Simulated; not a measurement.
BaHg2, relaxation

The command:

```bash
dft run input.yaml --threads 1 --pin off --max-ram 2560MiB --backend cpu --events-out ev --progress --plain --runs-dir out
```

input.yaml:

```yaml
crystal:
  lattice:
    - [3.710492, 0.0, 0.0]
    - [-1.855246, 3.213384, 0.0]
    - [0.0, 0.0, 14.435038]
  atoms:
    - { symbol: Ba, position: [0.33333, 0.66667, 0.25] }
    - { symbol: Ba, position: [0.66666, 0.33333, 0.75] }
    - { symbol: Hg, position: [0.33333, 0.66667, 0.629] }
    - { symbol: Hg, position: [0.66666, 0.33333, 0.129] }
    - { symbol: Hg, position: [0.33333, 0.66667, 0.871] }
    - { symbol: Hg, position: [0.66667, 0.33334, 0.371] }
  symmetry: { detect: false }
kpoints:
  mp_grid: { grid: [6, 6, 2], shift: [0, 0, 0] }
magnetization:
  spin_polarized: false
scf:
  occupations: { method: fermi_dirac }
hamiltonian:
  pseudopotentials: { kind: paw }
  xc: pbe
basis:
  ecutwfc: 420
output:
  forces: true
  stress: true
  eigenvalues: true
relax:
  max_steps: 40
  cell: {}
```

Origin of the cell: a known structure type with other elements, at an estimated volume, so it need not be a known compound.

The smearing width isn't typed, so it takes its default of 0.1 eV.

The program first moved the atoms by about 0.01 Å at random, to leave a saddle point that the symmetry would hold.

Output (shortened):

```
the start keeps a symmetry that the run doesn't impose, so 6 atoms are moved at random by 1.00e-2 Å, to let the relaxation leave a saddle point. relax.escape_saddle: false keeps them in place
Pseudopotentials: kind: paw
Pseudopotential: Ba, paw, valence charge 10, recommended cutoff 420 eV (normal), Ba.paw
Pseudopotential: Hg, paw, valence charge 20, recommended cutoff 420 eV (normal), Hg.paw
Functional definition: PBE
  exchange = pbe_x(kappa = kappa, mu = beta*pi^2/3)
  correlation = pbe_c(beta = beta)
Crystal: 6 atoms, lattice volume = 172.112 Å³
Basis set: ecut = 420 eV, 3385 PW (Γ), exchange–correlation on 50×50×200 points (8 copies of the dense FFT grid, shifted against one another)
Bands: 60, of which v1, the nominal top of the filled ones, is band 50 counted from 1 (49 counted from 0)
Symmetry: 1 space group operations
k-points: 40 of 72 (time reversal used)
[… 4 lines left out …]
Initial density: superposition of atomic densities (neutral atoms: chi_scale 0, normalization atom), corrected by the library's trained network
Functional: x = pbe(κ = 0.804, μ = 0.219515), c = pbe(β = 0.066725)
SCF iter   1: F=—  HF=-67145.366121 eV  Δρ=3.86e-3  dr2=4.70e-2
SCF iter   2: F=—  HF=-67145.364136 eV  Δρ=2.72e-3  dr2=1.17e-2  defer=25
SCF iter   3: F=—  HF=-67145.362779 eV  Δρ=1.65e-3  dr2=5.61e-3  defer=25
SCF iter   4: F=—  HF=-67145.361604 eV  Δρ=5.29e-4  dr2=8.50e-4  defer=25
SCF iter   5: F=—  HF=-67145.361438 eV  Δρ=1.35e-4  dr2=5.70e-5  defer=25
SCF iter   6: F=—  HF=-67145.361437 eV  Δρ=2.17e-5  dr2=9.69e-7  defer=25
SCF iter   7: F=—  HF=-67145.361437 eV  Δρ=7.31e-6  dr2=2.20e-7  defer=25
SCF iter   8: F=-67145.361437 eV  HF=-67145.361437 eV  Δρ=1.62e-6  dr2=8.21e-9
relax step   1: F+E_penalty+E_count = -67145.361437 eV  Δ(F+E_penalty+E_count) = +0.000e0 eV  max|allowed force component| = 5.420e0 eV/Å  Δτ_max = 0.0000 Å  P = +29.794 GPa  Ω = 172.112 Å³ […]
relax step   2: F+E_penalty+E_count = -67150.859110 eV  Δ(F+E_penalty+E_count) = -5.498e0 eV  max|allowed force component| = 2.616e0 eV/Å  Δτ_max = 0.1950 Å  P = +12.549 GPa  Ω = 191.901 Å³ […]
relax step   3: F+E_penalty+E_count = -67152.953359 eV  Δ(F+E_penalty+E_count) = -2.094e0 eV  max|allowed force component| = 1.347e0 eV/Å  Δτ_max = 0.1945 Å  P = +5.446 GPa  Ω = 201.458 Å³  e […]
[… 25 lines left out …]
relax step  29: F+E_penalty+E_count = -67155.208713 eV  Δ(F+E_penalty+E_count) = -3.768e-3 eV  max|allowed force component| = 1.013e-2 eV/Å  Δτ_max = 0.0147 Å  P = -0.216 GPa  Ω = 232.177 Å³ […]
relax step  30: F+E_penalty+E_count = -67155.212840 eV  Δ(F+E_penalty+E_count) = -4.127e-3 eV  max|allowed force component| = 9.648e-3 eV/Å  Δτ_max = 0.0133 Å  P = -0.225 GPa  Ω = 231.680 Å³ […]
Error: SIGTERM received: cancelled by the caller after 5 completed SCF iterations
Step cancelled. What follows is not a result of the run: it is the report of the last solve that finished, which converged after 5 SCF iterations.
Free energy (F): -67155.212840 eV
Harris-Foulkes:  -67155.212840 eV  (|F-HF|=6.55e-8)
Internal energy: -67155.081304 eV  (E = F + TS)
E sigma→0 (E₀):  -67155.147072 eV
Entropy (-TS):   -0.131535 eV (-21.923 meV/atom)
Fermi energy:    9.017848 eV
--- Per-component energies (eV) ---
[… 17 lines left out …]
  atom   3  Hg     0.000320    -0.007449    -0.008192
  atom   4  Hg    -0.000564     0.007956    -0.009647
  atom   5  Hg     0.000632    -0.007541     0.008746
  atom   6  Hg    -0.000489     0.008117     0.009007
  max |Σ_I F_I| component: 8.32e-6 eV/Å
--- Stress (GPa, compression-positive) ---
       -0.188282      -0.008167      -0.002436
       -0.008167      -0.479708       0.000133
       -0.002436       0.000133      -0.076629
  P = ⅓ Tr σ = -0.2482 GPa (-2.482 kbar)
End of that report.
```

The calculation hadn't finished when its time ran out.

Caveats: no spin-orbit coupling, though heavy elements are present; the given cell is far from equilibrium, with atoms too close or a volume far off; the k mesh is coarse if the cell is a metal; the program displaced the start to leave a saddle point.

It ran for 23 min on 1 thread of Arm Neoverse V2, with other jobs on the host, peak memory 0.74 GiB, from the program's own first density.
